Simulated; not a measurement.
## Rb$_{2}$ZrCl$_{6}$: settings compared

Run with:

```bash
dft run input.yaml --threads 1 --pin off --max-ram 2560MiB --backend cpu --events-out ev --progress --plain --runs-dir out
```

input.yaml:

```yaml
crystal:
  lattice:
    - [0.0, 5.205232, 5.205232]
    - [5.205232, 0.0, 5.205232]
    - [5.205232, 5.205232, 0.0]
  atoms:
    - { symbol: Zr, position: [0.0, 0.0, 0.0] }
    - { symbol: Rb, position: [0.25, 0.25, 0.25] }
    - { symbol: Rb, position: [0.75, 0.75, 0.75] }
    - { symbol: Cl, position: [0.765, 0.235, 0.235] }
    - { symbol: Cl, position: [0.235, 0.765, 0.235] }
    - { symbol: Cl, position: [0.235, 0.765, 0.765] }
    - { symbol: Cl, position: [0.765, 0.235, 0.765] }
    - { symbol: Cl, position: [0.235, 0.235, 0.765] }
    - { symbol: Cl, position: [0.765, 0.765, 0.235] }
  symmetry: { tolerance: 0.0003 }
kpoints:
  mp_grid: { grid: [3, 3, 3], shift: [0, 0, 0] }
magnetization:
  spin_polarized: false
scf:
  occupations: { method: cold, width: 0.075 }
hamiltonian:
  pseudopotentials: { kind: paw }
  xc: pbe
basis:
  ecutwfc: 420
output:
  forces: true
  stress: true
  eigenvalues: true
```

Origin of the cell: a known structure type with other elements, at an estimated volume, so it need not be a known compound.

Output of this run (shortened):

```
SCF iter   1: F=—  HF=-17213.311089 eV  Δρ=3.53e-4  dr2=2.21e-4  defer=2
SCF iter   2: F=—  HF=-17213.310025 eV  S|Δr|=    0.00e0  Δρ=1.86e-4  dr2=4.29e-5  defer=4
SCF iter   3: F=—  HF=-17213.309921 eV  S|Δr|=    0.00e0  Δρ=4.65e-5  dr2=7.48e-6
SCF iter   4: F=—  HF=-17213.309930 eV  S|Δr|=    0.00e0  Δρ=2.31e-5  dr2=3.41e-6
SCF iter   5: F=—  HF=-17213.309931 eV  S|Δr|=    0.00e0  Δρ=9.31e-6  dr2=5.08e-7
SCF iter   6: F=-17213.309932 eV  HF=-17213.309932 eV  S|Δr|=    0.00e0  Δρ=1.93e-6  dr2=2.17e-8
SCF 1 converged in 6 iterations: F = -17213.309932 eV  dr2 = 2.17e-8
SCF converged after 6 iterations
Stability not checked: this state was not tested for a lower state beside it, because cold or Methfessel-Paxton smearing, or corrected tetrahedra, fill the levels in a way that the test cannot read (fill_not_monotonic; […]
Free energy (F): -17213.309932 eV
Harris-Foulkes:  -17213.309932 eV  (|F-HF|=1.75e-8)
Internal energy: -17213.309932 eV  (E = F + TS)
E sigma→0 (E₀):  -17213.309932 eV
Fermi energy:    3.520637 eV
--- Per-component energies (eV) ---
  E_band       = -536.168069
  E_kinetic    = 1686.705511
  E_local      = -4122.515371  (includes V_loc(G=0)·N_el)
  E_nonlocal   = 593.362373
  E_hartree    = 1320.039953
  E_xc         = -1068.340443
  E_vxc        = -1200.147971  (∫ρ·V_xc dr)
  E_paw        = -12144.396646  (= ΣΔE_a)
  E_vpaw       = -133.649791  (= ΣTr[D̂ρ^β])
  E_aug_tail   = 0.000558  (compensation charges beyond the density's cutoff)
  E_ewald      = -3478.165866
  E_smearing   = 0.000000  (= −TS)
  Σ components = -17213.309932   (vs F -17213.309932, Δ=0.00e0)
--- Forces (eV/Å), atoms counted from 1 ---
  atom   1  Zr    -0.000000     0.000000    -0.000000
  atom   2  Rb    -0.000000    -0.000000     0.000000
[… 2 lines left out …]
  atom   5  Cl     0.000000     0.469466     0.000000
  atom   6  Cl    -0.469466     0.000000     0.000000
  atom   7  Cl    -0.000000    -0.469466     0.000000
  atom   8  Cl     0.000000     0.000000     0.469466
  atom   9  Cl     0.000000     0.000000    -0.469466
  max |Σ_I F_I| component: 2.22e-16 eV/Å
--- Stress (GPa, compression-positive) ---
        1.335762      -0.000000      -0.000000
       -0.000000       1.335762       0.000000
       -0.000000      -0.000000       1.335762
  P = ⅓ Tr σ = 1.3358 GPa (13.358 kbar)
```

The same input was run again with these changes:

1. `total_charge` default → -1
2. `basis.xc_grid` default → 4; `scf.occupations.width` 0.075 → default; `scf.occupations.method` cold → tetrahedron
3. `scf.occupations.method` cold → fermi_dirac; `scf.occupations.width` 0.075 → 0.01; `basis.ecutrho_ratio` default → 6
4. `kpoints.mp_grid.grid` [3, 3, 3] → [1, 1, 1]; `scf.max_iter` default → 100

| run | end | SCF iterations | P (GPa) | max force component (eV/Å) | moment (μB) | ΔE(σ→0) (meV/atom) |
| --- | --- | --- | --- | --- | --- | --- |
| base | converged | 6 | 1.34 | 0.469 | – | 0 |
| 1 | converged | 9 | – | 1.049 | – | – |
| 2 | converged | 6 | 1.34 | 0.469 | – | 0.00 |
| 3 | converged | 6 | 1.34 | 0.469 | – | 0.00 |
| 4 | converged | 7 | 4.69 | 0.159 | – | 262.03 |

Energies are compared only where functional, datasets, charge and starting cell are the same.

Not properties of the system: run 4 (one k-point for a small cell).

Run 1: charged cell with a uniform background, whose pressure depends on convention; no moments, though an odd count or open d shells may carry them; the k mesh is coarse if the cell is a metal.
Run 2: forces and stress under tetrahedra may miss the slope of the energy.

The base run ran for 3.3 s on 1 thread of Arm Neoverse V2 (shared host), peak memory 0.47 GiB, from the program's own first density.
